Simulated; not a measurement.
The elements of this relaxed trial crystal are hidden behind letters.

```
lattice vectors (Å)
   4.2689    0.0000    0.0000
  -2.1344    3.6970    0.0000
   0.0000    0.0000   14.0896
fractional positions
X 0.0000 0.0000 0.2483
Z 0.0000 0.0000 0.7480
Z 0.3333 0.6667 0.0049
Z 0.3333 0.6667 0.4905
Q 0.0000 0.0000 0.0735
Q 0.0000 0.0000 0.5588
Q 0.3333 0.6667 0.3008
Q 0.3333 0.6667 0.8160
```

Computed with an electronic-structure code, DFT PBE, scalar-relativistic, plane waves, PAW. Settings of the last relaxation (8-atom cell): 420 eV, 6×6×2 k points, Gaussian smearing of 0.02 eV, no spin polarisation.

```
Space group                              : P3m1 (No. 156)
Conventional cell                        : a = 4.269 Å, c = 14.090 Å
Volume per atom                          : 27.80 Å³
Density                                  : 5.34 g/cm³
Energy over the elements                 : −0.408 eV/atom
Gap on the 6×6×2 mesh of the 8-atom cell : 1.44 eV
```

Energies are uncorrected and count from the elements' standard states at the same level.

Question: X is an s-block element of period 2, Z is a d-block element of period 4 and Q is a p-block element of period 5. Which elements are they?

Answer: X = Be, Z = Zn, Q = Te, so the formula is BeZn3Te4. Density times volume gives a mean mass of 5.34 × 27.80/1.6605 = 89.4 u per atom, and this set has 89.4 u. Among the elements that the hints allow, noble gases aside, only these give it. Around Be lie 4 Te at 2.46–2.57 Å; Zn on its first site has 4 Te at 2.64–2.67 Å; Te on its first site is surrounded by 1 Be at 2.46 Å and 3 Zn at 2.65 Å; 5 more sites not described.

Spin–orbit coupling, which can matter for Te, is left out. Kohn–Sham gaps at this level usually fall short of measured ones. The missing spin–orbit coupling can work the other way here. Symmetry constrained the relaxation, so the result can be a saddle point. Another cell of the same search, in I-42m, lies 25 meV/atom lower, so this cell isn't the stable form at this level.

Timing: 3 of the runs behind this (PBE cell relaxation; inputs of 8 atoms) took 33 to 89 s of wall time each, on one thread of Intel Xeon 6975P-C (Granite Rapids). Launch command: `dft run input.yaml --threads 1 --pin off --max-ram 2560MiB --backend cpu --events-out ev --progress --plain --runs-dir out`. The hosts were shared with other jobs. The program was a development build.
